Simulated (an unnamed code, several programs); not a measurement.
BaTe (NiAs type), relaxed with r2SCAN in the unnamed code (plane waves, PAW): it is hexagonal, P6_3/mmc (No. 194); conventional cell a = 4.895 Å, c = 8.584 Å, 44.54 Å³ an atom. Ba is surrounded by 6 Te at 3.55 Å; Te is surrounded by 6 Ba at 3.55 Å. The cell was then scaled with its shape and fractional coordinates held, which makes it stiffer than a relaxed compression. These are computed values for a spin-unpolarised cell that may be hypothetical; none is a measurement.

| V (Å³/atom) | E (meV/atom) |
| --- | --- |
| 41.866 | 16.73 |
| 44.538 | 0.00 |
| 45.875 | 3.57 |
| 47.211 | 13.54 |

Task: Pass a cubic E = c₀ + c₁u + c₂u² + c₃u³, with u = V − 44.873 Å³, through these points.

Result: c₀ = 0.23, c₁ = +1.375, c₂ = 2.037, c₃ = -0.0814 (meV and Å³).

Task: Where is the minimum, and what bulk modulus follows?

Result: dE/du = 0 at u = -0.331, so V₀ = 44.54 Å³. B = V₀ d²E/dV² = 44.54 × (2c₂ + 6c₃u) = 44.54 × 4.236 = 189 meV/Å³, and 1 meV/Å³ is 0.16022 GPa: 30 GPa. A third-order Birch-Murnaghan fit to all five points gives 44.54 Å³ and 30 GPa.

Task: Predict the energy and the pressure at the withheld volume, 43.202 Å³.

Result: With u = -1.671: E ≈ 4.00 meV and P = −dE/dV ≈ +0.98 GPa. The run gives 3.95 meV and, from its stress, +0.97 GPa.

Run times: 5 of the runs behind this (r2SCAN single point; inputs of 4 atoms) took 6.1 to 7.3 s of wall time each (median 6.4 s), on 2 threads of Arm Neoverse V2. Launch command: `dft run input.yaml --threads 2 --pin off --max-ram 2764MiB --backend cpu --events-out ev --progress --plain --runs-dir out`. The hosts were shared with other jobs. The unnamed code was a development build.
